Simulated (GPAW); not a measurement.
PdS in GPAW: convergence with bands over the usual count

PdS:

```
Pd S
1.0
     3.20165    0.00000    0.00000
     0.00000    3.20165    0.00000
     0.00000    0.00000    4.07827
Pd S
1 1
Direct
  0.50000 0.50000 0.34324
  0.00000 0.00000 0.15676
```

The cell was built by a generator and needn't be a form met in nature.

```yaml
Program: GPAW 26.7.0
Task: convergence study
Functional: RPBE
Potentials_or_basis: the program's PAW data sets (release 1.2.1) made for this functional
Cutoff: 600 eV
Basis: pw
k_mesh: 6 × 6 × 5
Occupations: fermi-dirac, width 0.05 eV
Spin: no spin polarisation
```

These are the settings of the first run; the series varies bands over the usual count, with any setting tied to it.

Hardware: 1 thread of Arm Neoverse V1, on a shared host.

```tsv
bands over the usual count	energy less the tightest run, at zero smearing (meV/atom)	SCF cycles	CPU time (s)	peak memory (GiB)
0.72	0.00	11	13	0.15
0.8	0.00	10	13	0.15
0.9	0.00	10	14	0.15
1	0.00	10	16	0.16
1.3	0.00	10	20	0.16
1.7	0.00	10	27	0.17
2.5	0.00	10	40	0.18
```

Against the tightest run, the energy stays within 1 meV/atom from 0.72 on. The tightest run that finished is the yardstick and may itself not be fully converged.
